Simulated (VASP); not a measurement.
**Ga3BSb2: relaxation of cell and atoms with PBE**

The system is Ga3BSb2.

```
Ga B Sb
1.0
     4.12361    0.00000    0.00000
    -2.06180    3.57115    0.00000
     0.00000    0.00000    8.87919
Ga B Sb
3 1 2
Direct
  0.00000 0.00000 0.50000
  0.66667 0.33333 0.00000
  0.66667 0.33333 0.50000
  0.00000 0.00000 0.00000
  0.33333 0.66667 0.24229
  0.33333 0.66667 0.75771
```

The cell was built by a generator and needn't be a form met in nature.

- Program: VASP 6.6.1
- Task: relaxation of cell and atoms
- Functional: PBE
- Potentials or basis: VASP PAW PBE potentials, release 64 (Ga_d, B, Sb)
- Cutoff: 520 eV
- k mesh: 5 × 5 × 2
- Occupations: gaussian, width 0.15 eV
- Spin: no spin polarisation
- Further INCAR settings: PREC = Normal; ALGO = Fast; EDIFF = 0.0001; IBRION = 2; EDIFFG = -0.08; NSW = 24; ISIF = 3

```json
{"Relaxed volume": "20.22 Å³/atom", "Relaxed cell": "a = 4.140 Å, b = 4.140 Å, c = 8.174 Å, α = 90.00°, β = 90.00°, γ = 120.00°", "Space group after relaxing (to 0.05 Å)": "P-6m2 (No. 187)", "Energy gained by relaxing": "35.8 meV/atom", "Ionic steps": "18", "Pressure after relaxing": "0.1 GPa", "Largest force after relaxing": "0.070 eV/Å", "Band gap on the k mesh": "none (metal or under the smearing width)"}
```

Forces on the atoms (eV/Å):
```
Ga   0.000  0.000  0.000
Ga   0.000  0.000  0.000
Ga   0.000  0.000  0.000
B    0.000  0.000  0.000
Sb   0.000  0.000 -0.070
Sb   0.000  0.000  0.070
```

Stress tensor (GPa, compression positive):
```
0.16 0.00 0.00
0.00 0.16 0.00
0.00 0.00 0.04
```

Step by step:
| step | energy change (eV) | largest force (eV/Å) | pressure (GPa) | volume (Å³) |
| --- | --- | --- | --- | --- |
| 1 | 0.0000 | 0.2535 | -2.98 | 130.75 |
| 2 | -0.1162 | 0.3111 | 0.05 | 123.22 |
| 3 | -0.1210 | 0.3169 | 1.30 | 121.91 |
| 4 | -0.1200 | 0.3156 | 0.22 | 122.34 |
| 5 | -0.1207 | 0.3166 | 0.73 | 122.08 |
| 6 | -0.1687 | 0.2849 | 0.59 | 121.64 |
| 7 | -0.1955 | 0.2594 | 0.36 | 121.13 |
| 8 | -0.1603 | 0.0264 | 0.73 | 119.91 |
| 9 | -0.2006 | 0.2427 | 0.25 | 120.88 |
| 10 | -0.2013 | 0.2175 | 0.46 | 120.70 |
| 11 | -0.2014 | 0.2261 | 0.46 | 120.75 |
| 12 | -0.2089 | 0.1546 | -0.82 | 122.13 |
| 13 | -0.2087 | 0.1624 | -0.04 | 122.05 |
| 14 | -0.2088 | 0.1579 | -0.21 | 122.10 |
| 15 | -0.2135 | 0.1033 | 0.24 | 121.61 |
| 16 | -0.2141 | 0.0860 | 0.28 | 121.48 |
| 17 | -0.2146 | 0.0500 | 0.62 | 121.21 |
| 18 | -0.2145 | 0.0705 | 0.12 | 121.33 |

Final structure:
```yaml
crystal:
  lattice:
    - [4.14000, 0.00000, 0.00000]
    - [-2.07000, 3.58535, 0.00000]
    - [0.00000, 0.00000, 8.17416]
  atoms:
    - { symbol: Ga, position: [0.00000, 0.00000, 0.50000] }
    - { symbol: Ga, position: [0.66667, 0.33333, 0.00000] }
    - { symbol: Ga, position: [0.66667, 0.33333, 0.50000] }
    - { symbol: B, position: [0.00000, 0.00000, 0.00000] }
    - { symbol: Sb, position: [0.33333, 0.66667, 0.23016] }
    - { symbol: Sb, position: [0.33333, 0.66667, 0.76984] }
```

Levels at points of the mesh, in eV from the Fermi level:
| k point | band 24 | band 25 | band 26 | band 27 | band 28 | band 29 |
| --- | --- | --- | --- | --- | --- | --- |
| (0.00, 0.00, 0.00) | -0.17 | 0.44 | 0.79 | 0.79 | 0.99 | 0.99 |
| (0.00, 0.00, 0.50) | 0.06 | 0.06 | 0.42 | 0.42 | 0.72 | 0.72 |

Wall time 110 s on 1 thread of Intel(R) Xeon(R) 6975P-C (Granite Rapids), with other jobs on the host, peak memory 0.2 GiB.

The run has no spin-orbit coupling, so splittings on Sb are missing.
